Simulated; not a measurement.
The cell is Al4Sb3N as one 8-atom ordering (Pmm2) on the zincblende lattice; cell and atoms were relaxed with r2SCAN. Space group Pmm2 (No. 25), orthorhombic; conventional cell a = 4.021 Å, b = 8.297 Å, c = 5.548 Å, 23.14 Å³ an atom. Around N lie 4 Al at 1.90–2.19 Å; around Al lie 2 N at 2.19 Å and 2 Sb at 2.67 Å; around Sb lie 4 Al at 2.59–2.67 Å; around Al lie 1 N at 1.90 Å and 3 Sb at 2.63–2.77 Å; around Sb lie 4 Al at 2.62–2.77 Å; around Al lie 4 Sb at 2.59–2.62 Å.

```xyz
8
Lattice="4.0214 0.0000 0.0000 0.0000 8.2975 0.0000 0.0000 0.0000 5.5476" Properties=species:S:1:pos:R:3 pbc="T T T"
N     0.0000    0.0000    0.0590
Al    2.0107    0.0000    4.7403
Sb    2.0107    6.4707    2.7999
Al    0.0000    6.7146    1.1189
Sb    0.0000    4.1487    0.0690
Al    2.0107    4.1487    3.9371
Sb    2.0107    1.8268    2.7999
Al    0.0000    1.5829    1.1189
```

3 runs of the program on this cell differ in the functional (and in the settings that go with it). Levels are in eV from each run's valence top; v1 is the last filled band, c1 the first empty one.

Run A, mean stress 0.0 GPa (compression positive):
```
point     v5     v3     v1    c1    c2    c3
    Γ  -1.52  -0.95  -0.58  0.24  1.10  2.29
    X  -2.62  -2.39  -0.99  0.50  1.28  1.46
    S  -2.92  -2.39  -1.99  1.53  1.63  2.29
    Y  -2.36  -1.31  -0.02  0.47  1.59  2.67
```

Run B, mean stress -0.3 GPa (compression positive):
```
point     v5     v3     v1    c1    c2    c3
    Γ  -1.76  -0.99  -0.76  0.14  1.16  2.36
    X  -2.89  -2.66  -1.21  0.55  1.36  1.54
    S  -3.21  -2.62  -2.24  1.65  1.72  2.41
    Y  -2.68  -1.50   0.00  0.40  1.68  2.79
```

Run C, mean stress +1.4 GPa (compression positive):
```
point     v5     v3     v1    c1    c2    c3
    Γ  -1.41  -0.99  -0.52  0.25  0.83  1.91
    X  -2.47  -2.27  -0.91  0.28  1.03  1.20
    S  -2.77  -2.27  -1.89  1.30  1.38  2.02
    Y  -2.20  -1.24  -0.15  0.48  1.33  2.37
```

Question: Match the runs to PBE, r2SCAN, HSE06.

Answer: A is r2SCAN, B is HSE06, C is PBE. In order of the gap: PBE none (overlap 0.37), r2SCAN none (overlap 0.27), HSE06 none (overlap 0.25) eV. The stress vanishes for r2SCAN, which relaxed the cell.

(Calculated; spin-unpolarised; the phase may be known or hypothetical.)

Spin-orbit coupling is left out, which matters wherever the heavy atoms make up the band edges.

The program warns that its thresholds are loose for a hybrid's stress.

Where bands overlap, v1 and c1 are numbered by the electron count and aren't everywhere filled or empty.

Where bands overlap the cell is a metal at that level, and these k meshes limit energies, forces and stress. Overlaps of a few tenths of an eV in semilocal functionals can be an artefact that a hybrid or GW lifts.

The meshes of the hybrids are coarse, so their gaps aren't converged to the digits shown.

Wall times with 8 atoms in the input: PBE band structure, 17 s; r2SCAN single point, 19 s; PBE relaxation, 71 s; r2SCAN relaxation, 81 s; HSE06 single point, 2.1 min. They ran on 4 threads of Arm Neoverse V2. Launch command: `dft run input.yaml --threads 4 --pin off --max-ram 6451MiB --backend cpu --events-out ev --progress --plain --runs-dir out`. The times give a sense of scale, and aren't a controlled comparison. The hosts were shared, so the times are rough. The program was a development build.
